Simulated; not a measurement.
AlGaO₃ (corundum sites, R32): the band gap by level of theory

All numbers come from a PAW code. Non-magnetic throughout. Whether this structure exists isn't addressed.

AlGaO₃ on the sites of the corundum structure (relaxed group R32), relaxed with r2SCAN. It is trigonal, R32 (No. 155); conventional cell a = 4.876 Å, c = 13.211 Å, 9.07 Å³ an atom. Al has 6 O at 1.87–1.98 Å; Ga has 6 O at 1.91–2.07 Å; O has 2 Ga at 1.91 Å and 2 Al at 1.98 Å; O has 2 Al at 1.87 Å and 2 Ga at 2.07 Å.

```
Al Ga O
1.0
     2.43791    1.40753    4.40361
    -2.43791    1.40753    4.40361
     0.00000   -2.81506    4.40361
Al Ga O
2 2 6
Cartesian
  0.0000 0.0000 5.2456
  0.0000 0.0000 7.9653
  0.0000 0.0000 11.8320
  0.0000 0.0000 1.3788
  -1.4360 0.0000 6.6054
  1.6663 0.0711 4.4036
  0.7180 1.2436 6.6054
  0.7180 -1.2436 6.6054
  -0.7716 -1.4786 4.4036
  -0.8947 1.4075 4.4036
```

Relaxed lattice by functional, symmetry kept:

| functional | k mesh | a (Å) | c (Å) | volume (Å³/atom) |
| --- | --- | --- | --- | --- |
| PBE | 6×6×6 | 4.937 | 13.364 | 9.40 |
| r2SCAN | 6×6×6 | 4.876 | 13.211 | 9.07 |
| PBEsol | 6×6×6 | 4.891 | 13.226 | 9.13 |

Gaps on the r2SCAN cell, each the least over its mesh and the special points:

| level | k mesh | gap (eV) | kind | edges | least direct gap (eV) |
| --- | --- | --- | --- | --- | --- |
| PBE | 6×6×6 | 4.20 | indirect | Γ–S₀ (0.40) → Γ | 4.34 |
| PBE+SOC | 6×6×6 | 4.20 | indirect | Γ–S₀ (0.40) → Γ | 4.34 |
| r2SCAN | 6×6×6 | 4.96 | indirect | Γ–S₀ (0.40) → Γ | 5.11 |
| HSE06 | 4×4×4 | 6.03 | indirect | Γ–S₀ (0.40) → Γ | 6.17 |
| PBE0 | 4×4×4 | 6.76 | indirect | Γ–S₀ (0.40) → Γ | 6.91 |

PBE: smearing of 0.02 eV; the others have fixed occupations.
Wave cutoffs: 420 eV, 500 eV (r2SCAN).
Points off the special ones are mesh points or PBE's searched band edges, reused at the other levels.

The HSE06 gap is indirect, 6.03 eV (Γ–S₀ (0.40 of the way from Γ) to Γ), below the direct gap of 6.17 eV at Γ. Spin-orbit coupling changes the PBE gap by 0.00 eV, to 4.20 eV.

r2SCAN covers 42 % of the step from PBE to HSE06. Spin-orbit coupling moves the least or the direct gap by up to 0.01 eV, so it can be left out where a tenth of an eV counts. Among these functionals the gap stays indirect.

r2SCAN (ground state on 6×6×6): The clamped-ion dielectric constant comes out as 3.53 along x and y, 3.45 along z. Born charges, averaged over directions: Al +3.06, Ga +3.19, O -2.10 to -2.07 e. The program notes that the ground state's band table doesn't vouch for all the bands that the response reads.

On the PBEsol cell (a = 4.891 Å, c = 13.226 Å), with PBEsol: The zone-centre optical frequencies run from 191 to 699 cm⁻¹, none imaginary (the rest of the zone wasn't tested). With the long-range field the highest mode reaches 784 cm⁻¹. The clamped-ion dielectric constant comes out as 3.85 along x and y, 3.75 along z. With the ions relaxed, ε⁰ is 11.3 along x and y, 15.8 along z. Born charges, averaged over directions: Al +3.07, Ga +3.19, O -2.10 to -2.07 e. The program notes that the ground state's band table doesn't vouch for all the bands that the response reads.

Only the levels marked +SOC include spin-orbit coupling.

The meshes of the hybrids are coarse, so their gaps aren't converged to the digits shown.

Run times: 10 timed runs behind this needed 11 to 73 s of wall time each (median 50 s), on 2 threads of AMD EPYC 7R13 (Zen 3), plus one NVIDIA H100 GPU for 5 of the runs. Of these: PBE band structure (10 atoms), 11 s on 2 threads; r2SCAN single point (10 atoms), 15 s on 2 threads; PBE relaxation (10 atoms), 49 s on 2 threads; PBE0 single point (10 atoms), 52 s on one NVIDIA H100 GPU, with 2 threads; r2SCAN relaxation (10 atoms), 65 s on 2 threads; PBEsol phonon run, 73 s on one NVIDIA H100 GPU, with 2 threads. Each time covers all that its run computed. The hosts were shared, and the program was a development build.
